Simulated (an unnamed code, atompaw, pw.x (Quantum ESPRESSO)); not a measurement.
**From atom to crystal: PAW (atompaw) potential for Br (Z = 35)**

Br (Z = 35), PAW, made with atompaw 4.2.0.5 (PBEsol, scalar-relativistic). Core [Ar] 3d10, reference 4s2 4p5. Waves: 4s (bound): rc 2.00 bohr; 4s channel at 2.75 Ry: rc 2.00 bohr; 4p (bound): rc 1.90 bohr; 4p channel at 1.7 Ry: rc 2.00 bohr; 4d channel at 0.4 Ry: rc 2.00 bohr. Local part: troulliermartins scheme with l = 3 at 1 Ry, radius 1.95 bohr. Core correction: smooth core density matched at 1.20 bohr. Augmentation charge: sinc compensation charge, radius 1.50 bohr; PAW radius 2.00 bohr; waves and projectors: custom rrkj gramschmidtortho.

Atomic tests: cutoffs needed: 15 Ry and 25 Ry (the cutoffs (Ry, on a coarse ladder) from which the occupation-weighted sum of valence levels, in a spherical-Bessel basis at the reference potential, stays within 10 and 1 mRy of its value at 400 Ry); ghost test: no extra level below or beside the all-electron valence levels (s, p, d, f tested) (spherical-Bessel basis up to 400 Ry, 20 bohr box); lowest eigenvalue of the overlap operator: 0.49 (s channel).

Crystal test: fcc Br in pw.x 7.5, no spin, 12³ k-points, Fermi–Dirac smearing 0.01 Ry, cutoffs 40/400 Ry. The reference is all-electron LAPW (unnamed code) with the same functional, mesh and smearing; V0 and B0 come from Birch–Murnaghan fits to the pressures at five volumes. Errors are pseudo minus all-electron; Δ is the rms difference of the E(V) curves that follow from these fits, minima aligned, over ±6 % about the mean V0. Mesh and smearing are coarse, so the numbers serve the comparison and aren't converged zero-temperature values; the lattice is a test structure that the element need not adopt.

All-electron: a0 = 4.583 Å (V0 = 24.06 Å³/atom), B0 = 38.0 GPa.

Q: How far does the potential miss the all-electron equation of state?

A: mean pressure error (GPa): -0.10; a0 (Å): 4.579; a0 error (%): -0.09; B0 error (%): +0.3; Δ (meV/atom): 0.5.

```tsv
V (Å³/atom)	P all-electron (GPa)	P pseudo (GPa)
22.895	2.16	2.04
23.497	0.96	0.85
24.100	-0.06	-0.16
24.703	-0.93	-1.02
25.305	-1.67	-1.75
```

Q: At the middle volume, how do free energy and pressure move when the wave cutoff is lowered (ecutrho held at 400 Ry)?

A:

```tsv
cutoff (Ry)	shift of F (meV/atom)	shift of P (GPa)
18	+41.7	-1.26
24	+4.6	-0.08
32	+2.2	+0.01
```

The 8 pw.x runs together took about 39 s on one core of a shared server CPU.
